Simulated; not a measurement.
## YAs: Boltzmann equation against the high-temperature formula, calculated with an electronic-structure code

Space group Fm-3m (No. 225), 2 atoms in the cell of the first input below: a = 4.065 Å, b = 4.065 Å, c = 4.065 Å, α = 60.00°, β = 60.00°, γ = 60.00°.

The cell was built from a prototype of a structure type listed for this compound, relaxed without spin–orbit coupling to zero pressure (pressure 0.0 GPa with this functional, without spin–orbit coupling). Functional: PBEsol.

Input:

```yaml
crystal:
  lattice:
    - [0.0, 2.8742576932, 2.8742576932]
    - [2.8742576932, 0.0, 2.8742576932]
    - [2.8742576932, 2.8742576932, 0.0]
  atoms:
    - { symbol: "Y", position: [0.5, 0.5, 0.5] }
    - { symbol: As, position: [0.0, 0.0, 0.0] }
basis:
  ecutwfc: 420
  ecutrho_ratio: 4
kpoints:
  mp_grid: { grid: [10, 10, 10] }
hamiltonian:
  xc: pbesol
scf:
  occupations: { method: methfessel_paxton, width: 0.2 }
output: {}
phonons:
  supercell: [2, 2, 2]
  qpath:
    path:
      - [[0.0, 0.0, 0.0], [0.5, 0.0, 0.5], [0.625, 0.25, 0.625]]
      - [[0.375, 0.375, 0.75], [0.0, 0.0, 0.0], [0.5, 0.5, 0.5], [0.5, 0.25, 0.75], [0.5, 0.0, 0.5]]
    npoints: 6
  electrical_resistivity: { mesh: [20, 20, 20], temperatures: [50, 100, 200, 300, 500] }
  superconductivity: { mesh: [20, 20, 20], eliashberg_equations: false }
```

```bash
dft run input.yaml --threads 8 --pin off --max-ram 15360MiB --backend cpu --events-out ev --progress --plain --runs-dir out
```

Time: 14 s on 8 threads of AMD EPYC 9R45 96-Core Processor (Zen 5), on a shared host, peak memory 2.6 GiB.

λ_tr,xx from the finest mesh down: 0.118, 0.117, 0.127. The next coarser mesh moves the resistivity at 300 K by 17 % along the axis that moves most.

The run gives λ_tr,xx = 0.118 and a Drude plasma energy ħω_p,xx = 2.55 eV.

**Question.** Estimate the resistivity along x at 300 K from the high-temperature formula.

**Answer.** ħ/τ = 2π λ_tr k_B T = 0.0192 eV and ρ = 1/(ε0 ω_p² τ) = 21.95 μΩ cm. The Boltzmann solution gives 20.30 μΩ cm, so the estimate is 8 % high, which is less than the mesh moves the solution along x.

| T (K) | ρ_xx (μΩ cm) | ρ_zz (μΩ cm) | formula, xx | R_H, field along z (10⁻¹¹ m³/C) |
| --- | --- | --- | --- | --- |
| 50 | 0.57 | 0.57 | 3.66 | 82 |
| 100 | 4.04 | 4.04 | 7.32 | 52.6 |
| 200 | 12.54 | 12.54 | 14.64 | – |
| 300 | 20.30 | 20.30 | 21.95 | – |
| 500 | 34.94 | 34.94 | 36.59 | – |

A dash marks a Hall coefficient that the run withholds.

At 50 K the solution is 0.16 times the linear formula, and at 500 K 0.95 times. The formula is meant for temperatures above the phonon energies and for bands that vary little within k_B T.

Caveats: few states lie at the Fermi level, as in a semimetal, so the smearing of 0.2 eV and the mesh draw its small Fermi surface poorly; in a semimetal R_H is a small difference of electron and hole terms, so even its sign is unsure; not converged in the fine mesh; small supercell, couplings not converged in it.
